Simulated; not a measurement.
## Guessed and relaxed cells of La2SnO5

The guess for La2SnO5 was proposed by analogy with related compounds (Pbam, No. 55). Its size is a guess.

POSCAR.start

```
La Sn O
1.0
     7.30000    0.00000    0.00000
     0.00000   10.20000    0.00000
     0.00000    0.00000    3.45000
La Sn O
4 2 10
Direct
  0.55000 0.83000 0.50000
  0.45000 0.17000 0.50000
  0.95000 0.33000 0.50000
  0.05000 0.67000 0.50000
  0.00000 0.00000 0.00000
  0.50000 0.50000 0.00000
  0.87000 0.06600 0.50000
  0.13000 0.93400 0.50000
  0.16400 0.16700 0.00000
  0.83600 0.83300 0.00000
  0.50000 0.00000 0.00000
  0.63000 0.56600 0.50000
  0.37000 0.43400 0.50000
  0.33600 0.66700 0.00000
  0.66400 0.33300 0.00000
  0.00000 0.50000 0.00000
```

All numbers below come from DFT PBE, scalar-relativistic, plane waves, PAW. Cutoff 420 eV, Gaussian smearing, Γ-centred meshes. Cell and atoms relax first on a coarse mesh, the cell is then made exact in the group found at 0.06 to 0.08 Å, and last on a converged mesh; the steps can't lower the symmetry of their start. No spin polarisation.

POSCAR.end

```
La Sn O
1.0
     6.65870    0.00000    0.00000
     0.00000    9.78021    0.00000
     0.00000    0.00000    3.41603
La Sn O
4 2 10
Direct
  0.55652 0.83206 0.50000
  0.44348 0.16794 0.50000
  0.94348 0.33206 0.50000
  0.05652 0.66794 0.50000
  0.00000 0.00000 0.00000
  0.50000 0.50000 0.00000
  0.83077 0.07521 0.50000
  0.16923 0.92479 0.50000
  0.14746 0.19012 0.00000
  0.85254 0.80988 0.00000
  0.50000 0.00000 0.00000
  0.66923 0.57521 0.50000
  0.33077 0.42479 0.50000
  0.35254 0.69012 0.00000
  0.64746 0.30988 0.00000
  0.00000 0.50000 0.00000
```

The symmetry stays Pbam (No. 55). The volume per atom shrinks by 13.4 %, from 16.1 to 13.9 Å³. The shortest distance goes from 2.08 Å (Sn–O) to 2.10 Å (Sn–O).

```yaml
Volume_per_atom: 13.90 Å³
Density: 7.11 g/cm³
Energy_over_the_elements: −2.718 eV/atom
Gap_on_the_4×4×8_mesh_of_the_16-atom_cell: 2.11 eV
```

Energies over the elements count from the elements' standard structures at the same level (O₂ as a molecule), with no fitted energy shifts. The references include grey tin. It lies below the elements, which doesn't yet make it stable against other compounds or structures.

The last run used Gaussian smearing of 0.02 eV. A later test with randomly moved atoms came back to the same energy, though modes that don't fit the test's cell weren't probed.

Of two of the runs behind this (PBE cell relaxation; inputs of 16 atoms), the shorter took 4 min of wall time and the longer 9.3 min, on one thread of Arm Neoverse V1. Launch command: `dft run input.yaml --threads 1 --pin off --max-ram 2560MiB --backend cpu --events-out ev --progress --plain --runs-dir out`. The hosts were shared, and the program was a development build.
